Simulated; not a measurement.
A run of the program is set up as follows.

The input input.yaml:

```yaml
crystal:
  lattice:
    - [3.63109312, 0.0, 0.0]
    - [0.0, 3.63109312, 0.0]
    - [0.0, 0.0, 3.63109312]
  atoms:
    - { symbol: Pd, position: [0.0, 0.0, 0.0] }
    - { symbol: Te, position: [0.5, 0.5, 0.5] }
kpoints:
  mp_grid: { grid: [7, 7, 7] }
scf:
  occupations: { method: fermi_dirac, width: 0.05 }
hamiltonian:
  xc: pbe
  pseudopotentials: { kind: all_electron, datasets: crystal }
output:
  forces: true
  stress: true
  eigenvalues: true
  efg: {}
```

Potentials or basis: all-electron PAW datasets made for the crystal.

Command:

```console
$ dft run input.yaml --threads 1 --pin off --max-ram 3072MiB --backend cpu --events-out ev --progress --plain --runs-dir out
```

**Question.** What does it give for the pressure?

**Answer.** -10.5 GPa.

**Question.** Estimate the band gap on the k mesh.

**Answer.** None (metal or under the smearing width).

The run has no spin-orbit coupling, so splittings on Te are missing.

Timing: the run behind this (2 atoms in its input) took 2.8 s of wall time on one thread of Intel Xeon 6975P-C (Granite Rapids), with a peak memory of 0.48 GiB. The host was shared with other jobs. The program was a development build.
